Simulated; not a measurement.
The base level is DFT PBE, scalar-relativistic, plane waves, PAW. Cutoff 420 eV, Γ-centred meshes of about 0.25 Å⁻¹ or finer for metals and 0.3 Å⁻¹ for insulators (2π included), Gaussian smearing. No spin polarisation.

Structures of Hf3SnS4, relaxed with PBE:

A.

Space group P-6m2 (No. 187). a = 7.077 Å, b = 7.077 Å, c = 3.493 Å, α = 90.00°, β = 90.00°, γ = 120.00°
```json
{"atom": "Hf", "site": "3j", "symmetry": "mm2", "x": "0.4946", "y": "0.5054", "z": "0.0000"}
{"atom": "Sn", "site": "1a", "symmetry": "-6m2", "x": "0.0000", "y": "0.0000", "z": "0.0000"}
{"atom": "S", "site": "3k", "symmetry": "mm2", "x": "0.6341", "y": "0.8171", "z": "0.5000"}
{"atom": "S", "site": "1f", "symmetry": "-6m2", "x": "0.6667", "y": "0.3333", "z": "0.5000"}
```

B.

Space group P-3m1 (No. 164). a = 3.623 Å, b = 3.623 Å, c = 17.827 Å, α = 90.00°, β = 90.00°, γ = 120.00°
| atom | site | symmetry | x | y | z |
| --- | --- | --- | --- | --- | --- |
| Hf | 1a | -3m. | 0.0000 | 0.0000 | 0.0000 |
| Hf | 2d | 3m. | 0.6667 | 0.3333 | 0.6232 |
| Sn | 1b | -3m. | 0.0000 | 0.0000 | 0.5000 |
| S | 2d | 3m. | 0.6667 | 0.3333 | 0.9180 |
| S | 2d | 3m. | 0.3333 | 0.6667 | 0.7006 |

C.

Space group P3m1 (No. 156). a = 3.622 Å, b = 3.622 Å, c = 17.749 Å, α = 90.00°, β = 90.00°, γ = 120.00°
```json
{"atom": "Hf", "site": "1c", "symmetry": "3m.", "x": "0.6667", "y": "0.3333", "z": "0.0015"}
{"atom": "Hf", "site": "1b", "symmetry": "3m.", "x": "0.3333", "y": "0.6667", "z": "0.3753"}
{"atom": "Hf", "site": "1b", "symmetry": "3m.", "x": "0.3333", "y": "0.6667", "z": "0.6228"}
{"atom": "Sn", "site": "1a", "symmetry": "3m.", "x": "0.0000", "y": "0.0000", "z": "0.4991"}
{"atom": "S", "site": "1a", "symmetry": "3m.", "x": "0.0000", "y": "0.0000", "z": "0.9192"}
{"atom": "S", "site": "1b", "symmetry": "3m.", "x": "0.3333", "y": "0.6667", "z": "0.0839"}
{"atom": "S", "site": "1c", "symmetry": "3m.", "x": "0.6667", "y": "0.3333", "z": "0.2976"}
{"atom": "S", "site": "1c", "symmetry": "3m.", "x": "0.6667", "y": "0.3333", "z": "0.7006"}
```

With PBE the energies per atom relative to A are: B −150 meV, C −166 meV.

Question: Does r2SCAN, as single points on these cells at 500 eV, keep the order?

Answer: The order stays C < B < A.

| cell | group | coarse PBE screen (meV/atom, to 10) | PBE, fine mesh (meV/atom) | r2SCAN at the PBE cell (meV/atom) | r2SCAN pressure (GPa) | gap PBE (eV) | gap r2SCAN (eV) |
| --- | --- | --- | --- | --- | --- | --- | --- |
| A | P-6m2 | 0 | 0 | 0 | -1.3 | 0.00 | 0.00 |
| B | P-3m1 | -100 | -150 | -181 | -1.1 | 0.00 | 0.00 |
| C | P3m1 | -150 | -166 | -202 | -1.1 | 0.00 | 0.00 |

Energies count from A, gaps are read on the mesh, and pressure is positive in compression.

The k mesh leaves some 4 meV/atom of noise in the energy of each metallic cell. No dispersion correction is applied, so the spacing and binding between layers, chains or molecules are poorly described (P-3m1, P3m1), and this can change margins and order among such cells. Spin–orbit coupling, which can matter for Hf, is left out. With atoms moved at random, C came back. A and B had no clear such test and can be saddle points.

Wall time of the runs, where recorded: r2SCAN single point (3 runs, 8 atoms), 58 s to 1.7 min each on one thread; PBE cell relaxation (3 runs, 8 atoms), 4 to 7.4 min each on one thread; PBE phonon run, 36 min on 3 threads. They ran on Intel Xeon at 2.7 GHz. Launch command of the longest: `dft run input.yaml --threads 3 --pin off --max-ram 7680MiB --backend cpu --events-out ev --progress --plain --runs-dir out`. This isn't a like-for-like benchmark. The hosts were shared with other jobs. The program was a development build.
